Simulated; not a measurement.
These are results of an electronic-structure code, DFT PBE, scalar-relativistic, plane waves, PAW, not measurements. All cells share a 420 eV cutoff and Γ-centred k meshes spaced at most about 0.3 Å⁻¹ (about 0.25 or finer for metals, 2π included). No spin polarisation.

Temperature and zero-point effects are left out.

Two relaxed structures of CaZr₃N₂:

A. Space group R-3m (No. 166), trigonal, a = 7.103 Å, c = 8.492 Å. Ca is surrounded by 2 N at 2.40 Å and 12 Zr at 3.50–3.55 Å; Zr is surrounded by 2 N at 2.10 Å, 4 Ca at 3.50–3.55 Å and 8 Zr at 3.50–3.55 Å; N has 3 Zr at 2.10 Å and 1 Ca at 2.40 Å.

B. Space group P4/mmm (No. 123), tetragonal, a = 2.943 Å, c = 11.522 Å. Around Ca lie 4 Ca at 2.94 Å and 8 Zr at 3.68 Å; Zr on a site of symmetry 4/mmm has 8 N at 2.58 Å, 2 Zr at 2.72 Å and 4 Zr at 2.94 Å; Zr on a site of symmetry 4mm is surrounded by 4 N at 2.40 Å, 1 Zr at 2.72 Å, 4 Zr at 2.94 Å and 4 Ca at 3.68 Å; N has 4 Zr at 2.40 Å, 4 Zr at 2.58 Å and 5 N at 2.94–3.04 Å.

Question: Which would you expect to be lower, and how large is the difference?

Answer: A is lower, by 260 meV/atom. A has space group R-3m (No. 166), 20.6 Å³/atom and no gap on its mesh; B has space group P4/mmm (No. 123), 16.6 Å³/atom and no gap. Counting N atoms around Ca and Zr (those within 1.25 times the shortest such distance or 1.15 times the sum of covalent radii, 1.27 where that leaves under three; a plus sign parts nearer from farther groups; the shortest distance is added where it exceeds 1.18 times the sum of covalent radii; a slash parts the counts of unlike sites), A has Ca 2, Zr 2 and B has Ca 2+8 from 4.2 Å, Zr 4/8. The lower one is the more open, so pressure narrows the difference. Both come from invented guesses. The lowest form computed isn't among them: it has space group P6/mmm (No. 191), 17.0 Å³/atom and lies 120 meV/atom below the best shown.

Cells relaxed within their symmetry can be saddle points. Some candidate types were left out of the draw beforehand, so a known form may be missing.
